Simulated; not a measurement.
The computed numbers are results of PBE+U (U_eff = 3 eV on X's open shell), scalar-relativistic (collinear spin) in a plane-wave PAW code at 420 eV, 10×10×10 k-mesh, Gaussian smearing of 0.05 eV; PAW files: the program's generated set soft_2.

A compound XO has these computed properties.

```
Space group                          : F-43m (No. 216)
Conventional cell                    : a = 4.807 Å, b = 4.807 Å, c = 4.807 Å, α = 90.00°, β = 90.00°, γ = 90.00°
Volume                               : 13.89 Å³/atom
Band gap                             : zero (metallic)
Density of states at the Fermi level : about 0.1 states/(eV·atom) (so small a value isn't resolved on this mesh)
Magnetic state                       : ferromagnetic
Site spin moments                    : X 1.10 μB
Spin moment of the cell              : 1.97 μB
Bulk modulus (Birch–Murnaghan)       : 130 GPa
Pressure derivative B0′              : 4.4
```

The electronic state has lower symmetry than the lattice and leaves a non-hydrostatic stress of up to 0.6 GPa in this cell.

Sites: X on 4a, O on 4d.

Task: Which element is X?
A. Ca
B. Cr
C. V
D. Ti

Result: D. X is Ti, so the compound is TiO.

This is a trial structure; measured cells of the compound in the Crystallography Open Database are in space groups C2/m, P-6m2.

Open d and f shells can converge to several self-consistent states; this is the one that the run reached. The order of the orbitals lowers the symmetry, along an axis that is one of several equivalent ones. Site moments are of spin, integrated over atomic spheres. The moments were started parallel, and the real magnetic order may be another.

Timing: 8 of the runs behind this (inputs of 2 atoms) needed 8.3 to 27 s of wall time each (median 9.5 s), on 2 threads of Arm Neoverse V1. Launch command: `dft run input.yaml --threads 2 --pin off --max-ram 2662MiB --backend cpu --events-out ev --progress --plain --runs-dir out`. The hosts were shared, so the times are rough. The program was a development build.
